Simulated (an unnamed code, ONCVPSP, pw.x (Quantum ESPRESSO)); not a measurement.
What a changed setting does to a pw.x run (sc Te)

Potential: optimised norm-conserving Vanderbilt (ONCV), ONCVPSP 4.0.1.1 (patched build), PBE; core [Kr] 4d10, reference 5s1 5p5; waves: 5s: rc 1.75 bohr, ncon 3, nbas 6, qcut 3 1/bohr, 2 projectors, debl 0.8 Ha; 5p: rc 2.10 bohr, ncon 4, nbas 7, qcut 4.1 1/bohr, 1 projector; d scattering state at 0.36 Ha: rc 2.05 bohr, ncon 4, nbas 7, qcut 4.7 1/bohr, 3 projectors, debl 3.4 Ha; local part: polynomial inside 1.40 bohr (lpopt 4, dvloc0 6 Ha); core correction: Teter function, fcfact 4, rcfact 1.1.

The reference run (k-mesh 10³, cutoffs 95/380 Ry, Fermi–Dirac 0.01 Ry, mixing_beta 0.4, conv_thr 1e-9, no spin) gives -0.65 GPa at 32.928 Å³/atom, where all-electron LAPW gives -0.11 GPa. This run, with its own iteration cap, changes tot_charge to 3, a wrong or extreme entry chosen on purpose.

```
&control
  calculation='scf', prefix='x', pseudo_dir='./', outdir='./tmp', tstress=.true., disk_io='none'
/
&system
  ibrav=0, nat=1, ntyp=1, ecutwfc=95, ecutrho=380, nbnd=10,
  occupations='smearing', smearing='fd', degauss=0.01, tot_charge=3
/
&electrons
  conv_thr=1e-09, mixing_beta=0.4, electron_maxstep=70
/
ATOMIC_SPECIES
Te 1.0 Te.UPF
CELL_PARAMETERS angstrom
  3.20519988 0.00000000 0.00000000
  0.00000000 3.20519988 0.00000000
  0.00000000 0.00000000 3.20519988
ATOMIC_POSITIONS crystal
Te 0.0000 0.0000 0.0000
K_POINTS automatic
10 10 10 0 0 0
```

```bash
pw.x < Te.scf.in > Te.scf.out
```

Task: How does the run end?

Result: It converges in 9 iterations; the free energy moves by -13.46 eV/atom and the pressure by -163.74 GPa. The cell is charged against a uniform background, so energy and pressure depend on the zero of the potential and are not those of the crystal.

```
Message from routine setup:
     using ibrav=0 with symmetry is DISCOURAGED, use correct ibrav instead
     lattice parameter (alat)  =       6.0569  a.u.
     unit-cell volume          =     222.2092 (a.u.)^3
     number of electrons       =         3.00
     number of Kohn-Sham states=           10
     kinetic-energy cutoff     =      95.0000  Ry
     charge density cutoff     =     380.0000  Ry
     scf convergence threshold =      1.0E-09
     Exchange-correlation= PBE
     number of k points=    56  Fermi-Dirac smearing, width (Ry)=  0.0100
     iteration #  1     ecut=    95.00 Ry     beta= 0.40
     total energy              =     -18.57155883 Ry
     estimated scf accuracy    <       0.05103523 Ry
     iteration #  2     ecut=    95.00 Ry     beta= 0.40
     total energy              =     -18.56635347 Ry
     estimated scf accuracy    <       0.01640925 Ry
     iteration #  3     ecut=    95.00 Ry     beta= 0.40
     total energy              =     -18.56694982 Ry
     estimated scf accuracy    <       0.00001045 Ry
     [... 3 iterations left out ...]
     iteration #  7     ecut=    95.00 Ry     beta= 0.40
     total energy              =     -18.56698555 Ry
     estimated scf accuracy    <          1.0E-09 Ry
     iteration #  8     ecut=    95.00 Ry     beta= 0.40
     total energy              =     -18.56698557 Ry
     estimated scf accuracy    <       0.00000003 Ry
     iteration #  9     ecut=    95.00 Ry     beta= 0.40
     the Fermi energy is     3.2162 ev
!    total energy              =     -18.56698557 Ry
     estimated scf accuracy    <          9.7E-10 Ry
     smearing contrib. (-TS)   =      -0.00505841 Ry
     The total energy is F=E-TS. E is the sum of the following terms:
     one-electron contribution =       0.85966545 Ry
     hartree contribution      =       0.39865558 Ry
     xc contribution           =      -2.95652796 Ry
     ewald contribution        =     -16.86372021 Ry
     convergence has been achieved in   9 iterations
          total   stress  (Ry/bohr**3)                   (kbar)     P=    -1643.93
     Message from routine punch:
     Nothing written, as per user request (disk_io='none')
```

The run took about 41 s on one core of a shared host (Neoverse-N1, 64 threads, 124 GiB, load 58).

Quantum ESPRESSO was version 7.5.
